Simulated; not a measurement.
## Charge transition levels of La started on an Al site in wurtzite AlN

Supercell of 96 atoms (a = 9.341 Å, b = 10.787 Å, c = 9.967 Å, α = 90.00°, β = 90.00°, γ = 90.00°), the single k point (¼, ¼, ¼) without its symmetry partners, the program with PAW and plane waves, without spin–orbit coupling. Each charge state was relaxed with PBEsol; other functionals are single points on PBEsol atoms unless said otherwise; where several starts ran, each row takes the lowest. The valence top and gap of the host come from its small cell on a dense mesh, with the band extrema sought between the mesh points, lined up by the mean potential. Energies hold the monopole and alignment terms (assumed dielectric constant 8.5) and put the Fermi level at the host's valence top.

PBEsol (host gap 4.09 eV):

```csv
charge,energy less that of q = +1 (eV),moment (μB),nearest atoms to the placed atom or the middle of the vacant sites (Å)
+1,0.000,1.0,"N 2.23, N 2.25, N 2.25, N 2.31"
0,0.232,0 (no spin),"N 2.25, N 2.25, N 2.26, N 2.33"
−1*,5.093,1.0,"N 2.27, N 2.28, N 2.29, N 2.34"
```

Problem. Where do the PBEsol transition levels lie? A level (q/q′) is [E(q′) − E(q)]/(q − q′).

Solution. Among the charges computed, from the valence top: (+1/0) at 0.23 eV; (0/−1) at 4.86 eV (with a starred state), above the gap.

HSE06 (atoms relaxed with HSE06) (host gap 5.54 eV):

```csv
charge,energy less that of q = +1 (eV),moment (μB),nearest atoms to the placed atom or the middle of the vacant sites (Å)
+1,0.000,1.0,"N 2.24, N 2.25, N 2.27, N 2.31"
0,0.737,0 (no spin),"N 2.25, N 2.25, N 2.27, N 2.33"
−1,6.697,1.0,"N 2.27, N 2.28, N 2.32, N 2.35"
```

Problem. Where do the HSE06 (atoms relaxed with HSE06) transition levels lie? A level (q/q′) is [E(q′) − E(q)]/(q − q′).

Solution. Among the charges computed, from the valence top: (+1/0) at 0.74 eV; (0/−1) at 5.96 eV, above the gap.

HSE06 (host gap 5.54 eV):

| charge | energy less that of q = +1 (eV) | moment (μB) | nearest atoms to the placed atom or the middle of the vacant sites (Å) |
| --- | --- | --- | --- |
| +1 | 0.000 | 1.0 | N 2.23, N 2.25, N 2.25, N 2.31 |
| 0 | 0.655 | 0 (no spin) | N 2.25, N 2.25, N 2.26, N 2.33 |
| −1 | 6.730 | 1.0 | N 2.27, N 2.28, N 2.29, N 2.34 |

Problem. Where do the HSE06 transition levels lie? A level (q/q′) is [E(q′) − E(q)]/(q − q′).

Solution. Among the charges computed, from the valence top: (+1/0) at 0.65 eV; (0/−1) at 6.07 eV, above the gap.

Problem. By HSE06 the formation energies against the elements at the valence top are 2.52 eV (q = +1), 3.18 eV (q = 0), 9.25 eV (q = −1). Which of these states is stable with the Fermi level 4.16 eV above the valence top?

Solution. E(q) + q·E_F gives 6.68 eV (q = +1), 3.18 eV (q = 0), 5.09 eV (q = −1), so q = 0.

* the charge sits partly or wholly in a band of the host, so this cell can't place a level with this state, and a match or miss with it says little.

A level within a few tenths of an eV of an edge may be shallow, or near the edge only because that functional's gap is too small. A cell of this size at one k point can't place a shallow carrier.

Semilocal functionals tend to spread a hole or an electron that a hybrid traps, and a hybrid on PBEsol atoms lacks the distortion that traps it.

By PBEsol the host's top filled band at this k point lies 0.20 eV below the valence top and its lowest empty band 0.77 eV above the conduction edge. A charge in those bands shifts the levels by as much, and the point-charge term doesn't apply to it.

A level outside the gap means that one of its two charge states isn't stable for a Fermi level in the gap, in this cell.

Lanthanum is isovalent with aluminium, so La³⁺ on this site should leave the nitrogen shell filled and act as neither an ordinary donor nor an ordinary acceptor. The hybrid results fit this: among the charges computed, the neutral state is favoured over most of the gap, and the positive state only with the Fermi level low in it. The donor level at 0.74 eV after hybrid relaxation therefore probably reflects a hole in N 2p states near La, raised by the poorer overlap and local strain around an oversized, more electropositive ion, rather than oxidation of La beyond +3. The La–N distances change little on ionisation and no single bond lengthens markedly, so they give no clear sign of a hole held on one nitrogen. No acceptor level appears in the gap, as expected when the empty La 5d and 4f states lie high. The neutral formation energy of 3.18 eV suggests a substantial size-mismatch cost, but being referred to the elements it doesn't set the solubility limit against competing LaN.

Wall time of the runs, where recorded: PBEsol single point (3 runs), 0.7 to 31 s each on 2 to 7 threads; PBEsol relaxation (3 runs, 96 atoms), 4.8 s to 3.6 min each on 7 to 8 threads, plus one NVIDIA GB200 GPU for 2 of the runs; HSE06 relaxation (5 runs, 96 atoms), 19 s to 4.2 min each on 7 to 8 threads, plus one NVIDIA GB200 or GB300 GPU for 4 of the runs; HSE06 single point (7 runs), 11 s to 12 min each on 2 to 8 threads, plus one NVIDIA GB300 GPU for one of the runs. They ran on 2 to 8 threads of Arm Neoverse V2 (where recorded), plus one NVIDIA GB200 or GB300 GPU for 7 of the runs. The times give a sense of scale, and aren't a controlled comparison. Some machines were shared, so the times are rough. The program was a development build.
